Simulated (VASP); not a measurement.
Crystal: LaSi2.

```xyz
6
Lattice="0.0000 4.1420 0.0000 4.1420 0.0000 0.0000 2.0710 2.0710 -6.8252" Properties=species:S:1:pos:R:3 pbc="T T T"
Si    2.0710    2.0710   -1.1371
Si    4.1420    2.0710   -4.5496
Si    4.1420    2.0710   -2.2755
Si    4.1420    4.1420   -5.6881
La    0.0000    0.0000    0.0000
La    2.0710    4.1420   -3.4126
```

The cell was built by a generator and needn't be a form met in nature.

Base run:

| Item | Value |
| --- | --- |
| Program | VASP 6.6.1 |
| Functional | PBE |
| Potentials or basis | VASP PAW PBE potentials, release 64 (Si, La) |
| Cutoff | 520 eV |
| k mesh | 5 × 5 × 5 |
| Occupations | fermi-dirac, width 0.1 eV |
| Spin | no spin polarisation |

Its results: band gap on the k mesh none (metal or under the smearing width); pressure 10.2 GPa; largest force 0.311 eV/Å.

The run is repeated on the same cell with these changes: further incar settings from ALGO = Fast; EDIFF = 1e-06; NBANDS = 28 to ALGO = Normal; EDIFF = 1e-06; NBANDS = 28; hubbard terms from none to La f U = 2.0 eV. What comes out?

Band gap on the k mesh none (metal or under the smearing width); pressure 10.8 GPa; largest force 0.308 eV/Å.

Caveats: U without spin polarisation on a metal has little footing (some runs); the U is typed as a test and isn't derived for this compound (some runs).

Wall times with 6 atoms in the input: PBE+U single point, 86 s; PBE single point, 3 min. They ran on one MPI rank of Intel Xeon Platinum 8488C (Sapphire Rapids). Launch command: `mpirun -np 1 vasp_std > vasp.out`. The times give a sense of scale, and aren't a controlled comparison. The hosts were shared, so the times are rough.
